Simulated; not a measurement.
## Trial structures of DyMgSb3: starts and ends

These are results of an electronic-structure code, DFT PBE, scalar-relativistic, plane waves, PAW, and for the lanthanide a 4f-in-core norm-conserving potential, not measurements. Settings: cutoff 630 eV, Γ-centred meshes spaced at most about 0.3 Å⁻¹, and about 0.25 Å⁻¹ or finer for metals (2π included), Gaussian smearing. No spin polarisation in the final relaxations.

Each guess was relaxed in cell and atoms at zero pressure, within the symmetry of its start. Temperature and zero-point effects are left out. Coordination counts Sb atoms around Dy and Mg (those within 1.25 times the shortest such distance or 1.15 times the sum of covalent radii; a plus sign parts nearer from farther groups; the shortest distance is added where it is long for a bond).

```tsv
guess	made from	start group	V start (Å³/atom)	end group	V end (Å³/atom)	coordination at the end	gap on mesh (eV)	E over the lowest end (meV/atom)
1	ZnNi3N type	Pm-3m	25.0	Pm-3m (cubic perovskite)	37.9	Dy 6, Mg 12 from 4.1 Å	0	620
2	SmCoO3 type	Pm-3m	21.5	?	?	?	?	?
3	CsEuCl3 type	P4mm	27.6	P4mm	36.4	Dy 4, Mg 2+4	0	293
4	random cell	Pmmm	29.2	Pmmm	29.0	Dy 8, Mg 8 from 3.4 Å	0	0
```

Guess 2 as it starts:

```cif
data_structure
_symmetry_space_group_name_H-M 'Pm-3m'
_symmetry_Int_Tables_number 221
_cell_length_a 4.7578
_cell_length_b 4.7578
_cell_length_c 4.7578
_cell_angle_alpha 90.000
_cell_angle_beta 90.000
_cell_angle_gamma 90.000
_cell_volume 107.70
loop_
_atom_site_label
_atom_site_type_symbol
_atom_site_symmetry_multiplicity
_atom_site_Wyckoff_symbol
_atom_site_fract_x
_atom_site_fract_y
_atom_site_fract_z
_atom_site_occupancy
Dy1 Dy 1 a 0.00000 0.00000 0.00000 1
Mg1 Mg 1 b 0.50000 0.50000 0.50000 1
Sb1 Sb 3 c 0.50000 0.50000 0.00000 1
```

Task: Fill in the missing row: what does this guess relax into, and where does it rank?

Result: It ends in the cubic perovskite type, space group Pm-3m (No. 221), with a = 5.330 Å, 30.3 Å³/atom and no gap. It lies 0.52 eV/atom over the lowest end, above guess 3 and below guess 1. Counting Sb atoms around Dy and Mg, this end has Dy 12, Mg 6 and the lowest (guess 4) has Dy 8, Mg 8 from 3.4 Å. The lowest (guess 4) holds Sb–Sb pairs (shortest 2.98 Å); in this end the shortest Sb–Sb distance is 3.77 Å.

Space group Pm-3m (No. 221). a = 5.330 Å, b = 5.330 Å, c = 5.330 Å, α = 90.00°, β = 90.00°, γ = 90.00°
| atom | site | symmetry | x | y | z |
| --- | --- | --- | --- | --- | --- |
| Dy | 1a | m-3m | 0.0000 | 0.0000 | 0.0000 |
| Mg | 1b | m-3m | 0.5000 | 0.5000 | 0.5000 |
| Sb | 3c | 4/mm.m | 0.5000 | 0.5000 | 0.0000 |

Energies over the elements count from the elements' standard structures at the same level, with no fitted energy shifts.

Task: Is the lowest end bound against the elements?

Result: Yes: its formation energy is −0.32 eV/atom. It lies below the elements, which doesn't yet make it stable against other compounds or structures.

These runs have no spin–orbit coupling, which can matter for Sb. Cells relaxed within their symmetry can be saddle points. A lower structure may well exist outside this small set. Some structure types and database cells were kept out of the candidates from the start, so a known form may be missing.

The lanthanide is trivalent by construction, without f bands, f moments or other valences. The reference runs of the other elements, and any phases without the lanthanide, used 420 eV, which shifts energies against them by under 10 meV/atom. The lanthanide's reference is the lowest of its hcp, dhcp and fcc cells.

Time and hardware: 4 of the runs behind this (PBE cell relaxation; inputs of 5 atoms) took 41 s to 18 min of wall time each, on one thread of Arm Neoverse V2. Launch command: `dft run input.yaml --threads 1 --pin off --max-ram 2560MiB --backend cpu --events-out ev --progress --plain --runs-dir out`. The hosts were shared, so the times are rough. The program was a development build.
